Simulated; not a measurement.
## La vacancy in LaCuSeO

Level of theory: PBEsol, collinear spin, scalar-relativistic; plane waves to 420 eV (PAW set soft_2), k-mesh 2×2×2 shifted by half a step.

The relaxed host crystal (Kohn–Sham gap 1.41 eV):

```
La Cu O Se
1.0
     4.01725    0.00000    0.00000
     0.00000    4.01725    0.00000
     0.00000    0.00000    8.63341
La Cu O Se
2 2 2 2
Direct
  0.50000 0.00000 0.14274
  0.00000 0.50000 0.85726
  0.00000 0.00000 0.50000
  0.50000 0.50000 0.50000
  0.00000 0.00000 0.00000
  0.50000 0.50000 0.00000
  0.50000 0.00000 0.66865
  0.00000 0.50000 0.33135
```

Supercell of 32 atoms, rows of the matrix [[0,-2,0],[2,0,0],[0,0,1]] times the cell vectors; La vacancy at (0.500, 0.000, 0.143) in fractions of the cell above. Atoms are relaxed at the host's cell, from a start shaken by 0.03 Å near the defect. The cell loses 1 of its 8 La, so this is a heavily defective crystal.

Distances from the empty La site (Å), by shell of the perfect crystal:

```csv
shell,perfect crystal,"relaxed, charge 0"
4 O,2.36,2.57
4 Se,3.27,3.30
4 Cu,3.68,3.67
4 La,3.76,3.65
```

```csv
charge,moment of the cell (μB),gap of the cell on the mesh (eV),carriers
0,0.98,0.07,in a band of the host or near its edge
```

On this mesh the host's own supercell has a gap of 2.39 eV.

At charge 0 a carrier lies in a band of the host or at its edge (levels aligned by the semicore states), so it isn't shown to be bound to the defect (semilocal functionals spread carriers too far and can miss a bound one), and no level is taken from that state.

No formation energy is given, since the neutral cell holds a carrier in a band.

Caveats: semilocal functionals make gaps too small, which shifts levels too; small supercell, so energies and levels can be off by tenths of an eV; one random start near the defect, so other minima are possible.

Cost: 5 of the runs behind this (inputs of 8 to 32 atoms) took 1.7 s to 2 min of wall time each (median 7.6 s), on 8 threads of Intel Xeon 6975P-C (Granite Rapids). Of these: PBEsol single point (32 atoms), 1.7 s; PBEsol cell relaxation (2 runs, 8 atoms), 7.6 to 8.4 s each; PBEsol relaxation (31 atoms), 2 min. Launch command: `dft run input.yaml --threads 8 --pin off --max-ram 14336MiB --backend cpu --events-out ev --progress --plain --runs-dir out`. Each time covers all that its run computed. The machines were shared with other jobs. The program was a development build.
